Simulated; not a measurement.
Relaxing YbP in the rocksalt type

First guess:

```yaml
crystal:
  lattice:
    - [0.00000, 2.68060, 2.68060]
    - [2.68060, 0.00000, 2.68060]
    - [2.68060, 2.68060, 0.00000]
  atoms:
    - { symbol: Yb, position: [0.00000, 0.00000, 0.00000] }
    - { symbol: P, position: [0.50000, 0.50000, 0.50000] }
```

Method: DFT, PBE, PAW with the program's default frozen-core files, scalar-relativistic.

Cell and atoms relax within the symmetry of the start on a 11×11×11 k mesh with 0.03 eV Fermi–Dirac smearing.

The start is built from a prototype, known or not as a phase of this compound; the cutoff is 420 eV.

Where the f shell is localised, expect the real compound to differ from this run without U.

No spin–orbit coupling, which matters for the heavy atoms here.

What is the pressure of the first guess?

11.91 GPa.

What does it relax to?

a = 5.612 Å, b = 5.612 Å, c = 5.612 Å, α = 90.00°, β = 90.00°, γ = 90.00° (conventional cell), 22.10 Å³ per atom:
Space group Fm-3m (No. 225). a = 5.612 Å, b = 5.612 Å, c = 5.612 Å, α = 90.00°, β = 90.00°, γ = 90.00°
```json
{"atom": "Yb", "site": "4a", "symmetry": "m-3m", "x": "0.0000", "y": "0.0000", "z": "0.0000"}
{"atom": "P", "site": "4b", "symmetry": "m-3m", "x": "0.5000", "y": "0.0000", "z": "0.0000"}
```

How much energy does the relaxation release?

95 meV/atom.

The run behind this (2 atoms in its input) took 10 s (wall time) on one thread (processor not recorded). The program was a development build.
